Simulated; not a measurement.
## Energy ranking of Ir2Rh structures

Theory: DFT PBE, scalar-relativistic, plane waves, PAW. Settings: cutoff 420 eV, Γ-centred meshes spaced at most about 0.3 Å⁻¹, and about 0.25 Å⁻¹ or finer for metals (2π included), Gaussian smearing. No spin polarisation.

Formation energies are uncorrected and refer to the elements' standard structures at the same level.

Temperature and zero-point effects are left out. Only the structures computed here compete, so a lower one can exist. Spin–orbit coupling, which can matter for Ir, is left out.

Invented guesses were relaxed alike, and ends that match in structure were merged. ΔE counts from the first row. Coordination counts all near atoms (those within 1.25 times the shortest distance at each site). The ends were matched against large subsets of the Crystallography Open Database and the Materials Project, so a missing match doesn't prove that a structure is unreported.

```csv
#,reached from,type and space group,atoms,Å³/atom,coordination,ΔE (meV/atom),gap on mesh (eV),in databases,checks
1,Ir and Rh ordered on fcc sites,P-3m1 (No. 164),3,14.3,"Ir 12, Rh 12",0,0.00,no match,no imaginary mode at Γ (other wave vectors untested)
2,Ir and Rh ordered on hcp sites,P6_3/mmc (No. 194),6,14.4,"Ir 12, Rh 12",56,0.00,no match,-
3,Ir and Rh ordered on hcp sites,P-3m1 (No. 164),6,14.4,"Ir 12, Rh 12",68,0.00,no match,-
```

The lowest: Space group P-3m1 (No. 164), trigonal, a = 2.727 Å, c = 6.681 Å. Around Ir lie 9 Ir at 2.72–2.73 Å and 3 Rh at 2.73 Å; Rh has 6 Rh at 2.73 Å and 6 Ir at 2.73 Å. Its energy over the elements is −0.01 eV/atom. The formation energy is too near zero to say whether this cell lies below the elements. An observed structure of this formula, if there is one, may be missing.

```
Ir Rh
1.0
     2.72672    0.00000    0.00000
    -1.36336    2.36141    0.00000
     0.00000    0.00000    6.68094
Ir Rh
2 1
Direct
  0.33333 0.66667 0.66617
  0.66667 0.33333 0.33383
  0.00000 0.00000 0.00000
```

The second: Space group P6_3/mmc (No. 194), hexagonal, a = 2.740 Å, c = 13.288 Å. Around Ir lie 9 Ir at 2.71–2.74 Å and 3 Rh at 2.73 Å; around Rh lie 6 Ir at 2.73 Å and 6 Rh at 2.74 Å. Counting all near atoms, the first and the second both have Ir 12, Rh 12. Cells relaxed within their symmetry can be saddle points. Some structure types and database cells were kept out of the candidates from the start, so a known form may be missing.
